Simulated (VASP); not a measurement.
# Mg2ZnO3 (I4/mmm) in VASP: a series of runs

Runs on Mg2ZnO3. Level: PBE. Tasks: relaxation of cell and atoms.

All numbers are computed with VASP 6.6.1; they aren't measurements. Logs are shortened: lines on timing, memory, paths and dates and some standing lists are left out, and cuts for length are marked.

## Step 1: The structure

It takes space group I4/mmm (No. 139, tetragonal). The conventional cell has a = 3.034 Å, b = 3.034 Å, c = 12.856 Å, α = 90.00°, β = 90.00°, γ = 90.00°. Mg (site symmetry 4mm) is surrounded by 6 O at 2.13 to 2.15 Å. Around Zn (site symmetry 4/mmm) lie 6 O at 2.15 to 2.17 Å. Around O (site symmetry 4mm) lie 5 Mg at 2.13 to 2.15 Å and 1 Zn at 2.17 Å. O (site symmetry 4/mmm) has 2 Mg at 2.13 Å and 4 Zn at 2.15 Å as nearest neighbours.

The cell was built by a generator and needn't be a form met in nature.

## Step 2: Relaxation of cell and atoms, PBE

Contents of INCAR:

```
PREC = Accurate
ENCUT = 520
EDIFF = 1E-6
ISMEAR = 0
SIGMA = 0.03
LREAL = F
LASPH = T
NELM = 120
ALGO = Normal
ISIF = 3
LWAVE = F
LCHARG = F
GGA = PE
IBRION = 2
NSW = 90
EDIFFG = -0.01
KPAR = 4
```

Contents of KPOINTS:

```
regular mesh
0
Gamma
  12 12 12
```

Contents of POSCAR:

```
Mg2ZnO3
1.0
   -1.5170000000      1.5170000000      6.4280000000
    1.5170000000     -1.5170000000      6.4280000000
    1.5170000000      1.5170000000     -6.4280000000
Mg Zn O
2 1 3
Direct
    0.3343963900      0.3343963900      0.0000000000
    0.6656036100      0.6656036100      0.0000000000
    0.0000000000      0.0000000000      0.0000000000
    0.8315961400      0.8315961400      0.0000000000
    0.1684038600      0.1684038600      0.0000000000
    0.5000000000      0.5000000000      0.0000000000
```

Potentials or basis: VASP PAW PBE potentials, release 64 (Mg, Zn, O).

Launch:

```console
> cat potpaw_PBE.64/Mg/POTCAR potpaw_PBE.64/Zn/POTCAR potpaw_PBE.64/O/POTCAR > POTCAR
> mpirun -np 4 vasp_std > vasp.out
```

OUTCAR:

```text
PREC = Accurate
   ENCUT = 520
   EDIFF = 1E-6
   ISMEAR = 0
   LREAL = F
   LASPH = T
   NELM = 120
   ISIF = 3
   GGA = PE
   IBRION = 2
   NSW = 90
   EDIFFG = -0.01

 ion  position               nearest neighbor table
   1  0.334  0.334  0.000-   6 2.13   5 2.13   4 2.15   4 2.15   4 2.15   4 2.15   3 3.02   3 3.02
                             3 3.02   3 3.02   2 3.05   2 3.05   2 3.05   2 3.05
   2  0.666  0.666  0.000-   6 2.13   4 2.13   5 2.15   5 2.15   5 2.15   5 2.15   3 3.02   3 3.02
                             3 3.02   3 3.02   1 3.05   1 3.05   1 3.05   1 3.05
   3  0.000  0.000  0.000-   6 2.15   6 2.15   6 2.15   6 2.15   5 2.17   4 2.17   2 3.02   2 3.02
                             1 3.02   1 3.02   1 3.02   2 3.02   1 3.02   2 3.02
   4  0.832  0.832  0.000-   2 2.13   1 2.15   1 2.15   1 2.15   1 2.15   3 2.17
   5  0.168  0.168  0.000-   1 2.13   2 2.15   2 2.15   2 2.15   2 2.15   3 2.17
   6  0.500  0.500  0.000-   1 2.13   2 2.13   3 2.15   3 2.15   3 2.15   3 2.15

  LATTYP: Found a body centered tetragonal cell.
 ALAT       =     3.0340000000
 C/A-ratio  =     4.2373104812

  Lattice vectors:

 A1 = (  -1.5170000000,   1.5170000000,   6.4280000000)
 A2 = (   1.5170000000,  -1.5170000000,   6.4280000000)
 A3 = (   1.5170000000,   1.5170000000,  -6.4280000000)

Analysis of symmetry for initial positions (statically):
=====================================================================
 Subroutine PRICEL returns:
 Original cell was already a primitive cell.

 Routine SETGRP: Setting up the symmetry group for a
 body centered tetragonal supercell.

 Subroutine GETGRP returns: Found 16 space group operations
 (whereof 16 operations were pure point group operations)
 out of a pool of 16 trial point group operations.

The static configuration has the point symmetry D_4h.

Analysis of symmetry for dynamics (positions and initial velocities):
=====================================================================
 Subroutine PRICEL returns:
 Original cell was already a primitive cell.

 Routine SETGRP: Setting up the symmetry group for a
 body centered tetragonal supercell.

 Subroutine GETGRP returns: Found 16 space group operations
 (whereof 16 operations were pure point group operations)
 out of a pool of 16 trial point group operations.

The dynamic configuration has the point symmetry D_4h.

 Subroutine INISYM returns: Found 16 space group operations
 (whereof 16 operations are pure point group operations),
 and found     1 'primitive' translations

----------------------------------------------------------------------------------------

                                     Primitive cell

  volume of cell :      59.1707

  direct lattice vectors                    reciprocal lattice vectors
    -1.517000000  1.517000000  6.428000000     0.000000000  0.329597891  0.077784692
     1.517000000 -1.517000000  6.428000000     0.329597891  0.000000000  0.077784692
     1.517000000  1.517000000 -6.428000000     0.329597891  0.329597891  0.000000000

  length of vectors
     6.776559747  6.776559747  6.776559747     0.338652075  0.338652075  0.466121807

  position of ions in fractional coordinates (direct lattice)
     0.334396390  0.334396390  0.000000000
     0.665603610  0.665603610  0.000000000
     0.000000000  0.000000000  0.000000000
     0.831596140  0.831596140  0.000000000
     0.168403860  0.168403860  0.000000000
     0.500000000  0.500000000  0.000000000

  ion indices of the primitive-cell ions
   primitive index   ion index
                 1           1
                 2           2
                 3           3
                 4           4
                 5           5
                 6           6

----------------------------------------------------------------------------------------

 KPOINTS: regular mesh

Automatic generation of k-mesh.
 Grid dimensions read from file:
 generate k-points for:   12   12   12

 Generating k-lattice:

  Cartesian coordinates                     Fractional coordinates (reciprocal lattice)
     0.000000000  0.027466491  0.006482058     0.083333333 -0.000000000  0.000000000
     0.027466491  0.000000000  0.006482058    -0.000000000  0.083333333  0.000000000
     0.027466491  0.027466491  0.000000000     0.000000000  0.000000000  0.083333333

  Length of vectors
     0.028221006  0.028221006  0.038843484

  Shift w.r.t. Gamma in fractional coordinates (k-lattice)
     0.000000000  0.000000000  0.000000000

 Subroutine IBZKPT returns following result:
 ===========================================

 Found    163 irreducible k-points:

 Following reciprocal coordinates:
            Coordinates               Weight
  0.000000  0.000000  0.000000      1.000000
  0.083333 -0.000000  0.000000      8.000000
  0.166667 -0.000000  0.000000      8.000000
  0.250000 -0.000000  0.000000      8.000000
  0.333333 -0.000000  0.000000      8.000000
  0.416667 -0.000000  0.000000      8.000000
[... 16 lines left out ...]
  0.500000  0.166667  0.000000     16.000000
 -0.416667  0.166667  0.000000     16.000000
 [... further k-points ...]
   k-points           NKPTS =    163   k-points in BZ     NKDIM =    163   number of bands    NBANDS=     21
   number of dos      NEDOS =    301   number of ions     NIONS =      6
   total plane-waves  NPLWV = 125000
   dimension x,y,z NGX =    50 NGY =   50 NGZ =   50
   dimension x,y,z NGXF=   100 NGYF=  100 NGZF=  100
   ions per type =               2   1   3
   NGX,Y,Z   is equivalent  to a cutoff of  12.27, 12.27, 12.27 a.u.
   NGXF,Y,Z  is equivalent  to a cutoff of  24.53, 24.53, 24.53 a.u.
 SYSTEM =  unknown system
   PREC   = accura    normal or accurate (medium, high low for compatibility)
   ISTART =      0    job   : 0-new  1-cont  2-samecut
   ICHARG =      2    charge: 1-file 2-atom 10-const
   ISPIN  =      1    spin polarized calculation?
   LNONCOLLINEAR =      F non collinear calculations
   LSORBIT =      F    spin-orbit coupling
   LASPH  =      T    aspherical Exc in radial PAW
   ENCUT  =  520.0 eV  38.22 Ry    6.18 a.u.  12.60 12.60 12.60*2*pi/ulx,y,z
   NELM   =    120;   NELMIN=  2; NELMDL= -5     # of ELM steps
   EDIFF  = 0.1E-05   stopping-criterion for ELM
   LREAL  =      F    real-space projection
   EDIFFG = -.1E-01   stopping-criterion for IOM
   NSW    =     90    number of steps for IOM
   IBRION =      2    ionic relax: 0-MD 1-quasi-New 2-CG
   NFREE  =      1    steps in history (QN), initial steepest desc. (CG)
   ISIF   =      3    stress and relaxation
   ISYM   =      2    0-nonsym 1-usesym 2-fastsym
   POTIM  = 0.5000    time-step for ionic-motion
   TEBEG  =    0.0;   TEEND  =   0.0 temperature during run
   PSTRESS=    0.0 pullay stress
   NELECT =      34.0000    total number of electrons
   NUPDOWN=      -1.0000    fix difference up-down
   EMIN   =  10.00;   EMAX   =-10.00  energy-range for DOS
   EFERMI =   0.00;   METHOD = LEGACY
   ISMEAR =     0;   SIGMA  =   0.03  broadening in eV -4-tet -1-fermi 0-gaus
   EFERMI_NEDOS =   21; number of points for ismear=-14 and -15
   IALGO  =     38    algorithm
   IMIX   =      4    mixing-type and parameters
     AMIX     =   0.40;   BMIX     =  1.00
     AMIX_MAG =   1.60;   BMIX_MAG =  1.00
  volume/ion in A,a.u.               =       9.86        66.55
  Fermi-wavevector in a.u.,A,eV,Ry     =   1.361023  2.571961 25.203209  1.852384
  Thomas-Fermi vector in A             =   2.487635
   LORBIT       =      0    0 simple, 1 ext, 2 COOP (PROOUT), +10 PAW based schemes
   GGA     = PE    functional components
   LHFCALC =     F    Hartree Fock is set to
   AEXX    =    0.0000 exact exchange contribution
   IVDW    =     0    specifies the selected vdW correction
   LEPSILON=     F    determine dielectric tensor
   LRPA    =     F    only Hartree local field effects (RPA)
 conjugate gradient relaxation of ions
 non-spin polarized calculation
 Gauss-broadening in eV      SIGMA  =   0.03
  energy-cutoff  :      520.00
  volume of cell :       59.17
 maximum number of plane-waves:      1613
   NGX = 25   NGY = 25   NGZ = 25

--------------------------------------- Ionic step        1  -------------------------------------------

 number of electron      33.9999993 magnetization

 Free energy of the ion-electron system (eV)
  ---------------------------------------------------
  ext. energy  EPLUGINS =         0.00000000
  ---------------------------------------------------
  free energy    TOTEN  =       -32.47517840 eV

  energy without entropy =      -32.47517840  energy(sigma->0) =      -32.47517840

------------------------ aborting loop because EDIFF is reached ----------------------------------------

  FORCE on cell =-STRESS in cart. coord.  units (eV):
  Direction    XX          YY          ZZ          XY          YZ          ZX
  --------------------------------------------------------------------------------------
  -------------------------------------------------------------------------------------
  Total       -0.3185945     -0.3185945     -0.4073962      0.0000000     -0.0000000      0.0000000
  in kB       -8.6266445     -8.6266445    -11.0311426      0.0000000     -0.0000000      0.0000000
  external PRESSURE =      -9.4281439 kB  Pullay stress =       0.0000000 kB
[... 105 lines left out ...]
  energy  without entropy=      -32.4763242129  energy(sigma->0) =      -32.47632421

--------------------------------------- Ionic step        4  -------------------------------------------

 number of electron      33.9999995 magnetization

 Free energy of the ion-electron system (eV)
  ---------------------------------------------------
  ext. energy  EPLUGINS =         0.00000000
  ---------------------------------------------------
  free energy    TOTEN  =       -32.47635839 eV

  energy without entropy =      -32.47635839  energy(sigma->0) =      -32.47635839

 E-fermi :   3.4091     XC(G=0): -11.3325

 val. band max:        3.2765224148   @ k =   0.5000  -0.0000   0.0000
 cond. band min:       5.5094621568   @ k =   0.0000   0.0000   0.0000
 fundamental gap:      2.2329397420
 Fermi energy:         3.4091138701

 k-point     1 :       0.0000    0.0000    0.0000
  band No.  band energies     occupation
      1     -14.7977      2.00000
      2     -13.8000      2.00000
      3     -13.4836      2.00000
      4      -2.2465      2.00000
      5      -1.7633      2.00000
      6      -1.3506      2.00000
[... 550 lines left out ...]
      5      -2.4430      2.00000
      6      -2.1824      2.00000
[... 13 lines left out ...]
     20      11.3535      0.00000
     21      12.8559      0.00000

 [... further k-points ...]

------------------------ aborting loop because EDIFF is reached ----------------------------------------

  FORCE on cell =-STRESS in cart. coord.  units (eV):
  Direction    XX          YY          ZZ          XY          YZ          ZX
  --------------------------------------------------------------------------------------
  -------------------------------------------------------------------------------------
  Total        0.0178564      0.0178564     -0.0208238      0.0000000      0.0000000      0.0000000
  in kB        0.4865515      0.4865515     -0.5674093      0.0000000      0.0000000      0.0000000
  external PRESSURE =       0.1352312 kB  Pullay stress =       0.0000000 kB
[... 21 lines left out ...]
  FREE ENERGIE OF THE ION-ELECTRON SYSTEM (eV)
  ---------------------------------------------------
  free  energy   TOTEN  =       -32.4763583850 eV

  energy  without entropy=      -32.4763583850  energy(sigma->0) =      -32.47635839

 reached required accuracy - stopping structural energy minimisation
```

Wall time 4.2 min (4 MPI ranks of Intel Xeon Platinum 8488C (Sapphire Rapids), shared host); peak memory 0.51 GiB.

What came out:

```yaml
Free_energy: -32.4764 eV
Relaxed_volume: 9.80 Å³/atom
Relaxed_cell: a = 6.759 Å, b = 6.759 Å, c = 6.759 Å, α = 154.10°, β = 154.10°, γ = 36.95°
Space_group_after_relaxing_to_0.05_Å: I4/mmm (No. 139)
Energy_gained_by_relaxing: 0.2 meV/atom
Ionic_steps: 4
Pressure_after_relaxing: 0.0 GPa
Largest_force_after_relaxing: 0.005 eV/Å
Band_gap_on_the_k_mesh: 2.23 eV, indirect (least direct gap 3.11 eV)
```

Forces on the atoms (eV/Å):
```
Mg   0.000  0.000 -0.005
Mg   0.000  0.000  0.005
Zn   0.000  0.000  0.000
O    0.000  0.000 -0.005
O    0.000  0.000  0.005
O    0.000  0.000  0.000
```

Stress tensor (GPa, compression positive):
```
 0.05  0.00  0.00
 0.00  0.05  0.00
 0.00  0.00 -0.06
```

The path:
| step | energy change (eV) | largest force (eV/Å) | pressure (GPa) | volume (Å³) |
| --- | --- | --- | --- | --- |
| 1 | 0.0000 | 0.0184 | -0.94 | 59.17 |
| 2 | -0.0010 | 0.0143 | 0.35 | 58.68 |
| 3 | -0.0011 | 0.0151 | 0.02 | 58.80 |
| 4 | -0.0012 | 0.0054 | 0.01 | 58.80 |

Final structure:
```cif
data_structure
_symmetry_space_group_name_H-M 'P 1'
_symmetry_Int_Tables_number 1
_cell_length_a 6.7585
_cell_length_b 6.7585
_cell_length_c 6.7585
_cell_angle_alpha 154.105
_cell_angle_beta 154.105
_cell_angle_gamma 36.948
_cell_volume 58.80
loop_
_atom_site_label
_atom_site_type_symbol
_atom_site_fract_x
_atom_site_fract_y
_atom_site_fract_z
_atom_site_occupancy
Mg1 Mg 0.33434 0.33434 0.00000 1
Mg2 Mg 0.66566 0.66566 0.00000 1
Zn1 Zn 0.00000 0.00000 0.00000 1
O1 O 0.83149 0.83149 0.00000 1
O2 O 0.16851 0.16851 0.00000 1
O3 O 0.50000 0.50000 0.00000 1
```

Levels at points of the mesh, in eV from the valence-band top:
```tsv
k point	band 15	band 16	band 17	band 18	band 19	band 20
(0.00, 0.00, 0.00)	-0.93	-0.87	-0.87	2.23	6.70	7.93
(0.50, 0.00, 0.00)	-1.27	-0.58	0.00	6.19	7.15	7.37
(0.50, 0.50, 0.00)	-2.26	-2.20	-2.05	5.29	9.26	9.44
(0.50, 0.50, 0.50)	-1.43	-0.99	-0.99	3.68	5.34	7.75
```

A k mesh can miss the band edges.

## Step 3: Relaxation of cell and atoms, PBE

This run uses another cell than the first one, of 9.80 Å³/atom, 0.994 times its volume.

Contents of INCAR:

```
PREC = Accurate
ENCUT = 520
EDIFF = 1E-7
ISMEAR = 0
SIGMA = 0.03
LREAL = F
LASPH = T
NELM = 120
ALGO = Normal
ISIF = 3
LWAVE = F
LCHARG = F
GGA = PE
IBRION = 2
NSW = 60
EDIFFG = -0.005
POTIM = 0.3
KPAR = 4
```

KPOINTS is that of step 2.

Contents of POSCAR:

```
Mg2ZnO3                                 
1.0
   -1.5143265279      1.5143265279      6.4102646952
    1.5143265279     -1.5143265279      6.4102646952
    1.5143265279      1.5143265279     -6.4102646952
  Mg              Zn              O             
     2     1     3
Direct
     0.3343402494740235    0.3343402494740235    0.0000000000000000
     0.6656597505259765    0.6656597505259765    1.0000000000000000
     1.0000000000000000    1.0000000000000000    1.0000000000000000
     0.8314888751804401    0.8314888751804401    0.0000000000000000
     0.1685111248195598    0.1685111248195598    0.0000000000000000
     0.5000000000000000    0.5000000000000000    1.0000000000000000
```

Potentials or basis: VASP PAW PBE potentials, release 64 (Mg, Zn, O).

Launch:

```console
> cat potpaw_PBE.64/Mg/POTCAR potpaw_PBE.64/Zn/POTCAR potpaw_PBE.64/O/POTCAR > POTCAR
> mpirun -np 4 vasp_std > vasp.out
```

It took 2.6 min on 4 MPI ranks of Intel Xeon Platinum 8488C (Sapphire Rapids), shared host; peak memory 0.51 GiB.

The run converged. Its results:

- Free energy: -32.4759 eV
- Energy gained by relaxing: 0.0 meV/atom
- Ionic steps: 2
- Pressure after relaxing: 0.0 GPa
- Largest force after relaxing: 0.004 eV/Å
- Band gap on the k mesh: 2.23 eV, indirect (least direct gap 3.11 eV)

Forces in eV/Å, atoms in the order of the input:
```
Mg   0.000  0.000 -0.004
Mg   0.000  0.000  0.004
Zn   0.000  0.000  0.000
O    0.000  0.000 -0.003
O    0.000  0.000  0.003
O    0.000  0.000  0.000
```

Final structure:
```
Mg Zn O
1.0
    -1.51443    1.51443    6.40971
     1.51443   -1.51443    6.40971
     1.51443    1.51443   -6.40971
Mg Zn O
2 1 3
Direct
  0.33433 0.33433 0.00000
  0.66567 0.66567 0.00000
  0.00000 0.00000 0.00000
  0.83148 0.83148 0.00000
  0.16852 0.16852 0.00000
  0.50000 0.50000 0.00000
```

Levels at points of the mesh, in eV from the valence-band top:
| k point | band 14 | band 15 | band 16 | band 17 | band 18 | band 19 | band 20 | band 21 |
| --- | --- | --- | --- | --- | --- | --- | --- | --- |
| (0.00, 0.00, 0.00) | -1.68 | -0.93 | -0.87 | -0.87 | 2.23 | 6.70 | 7.93 | 9.23 |
| (0.50, 0.00, 0.00) | -1.39 | -1.27 | -0.58 | 0.00 | 6.19 | 7.15 | 7.37 | 9.62 |
| (0.50, 0.50, 0.00) | -2.48 | -2.26 | -2.19 | -2.05 | 5.29 | 9.26 | 9.44 | 9.45 |
| (0.50, 0.50, 0.50) | -1.43 | -1.43 | -0.99 | -0.99 | 3.68 | 5.34 | 7.75 | 8.97 |
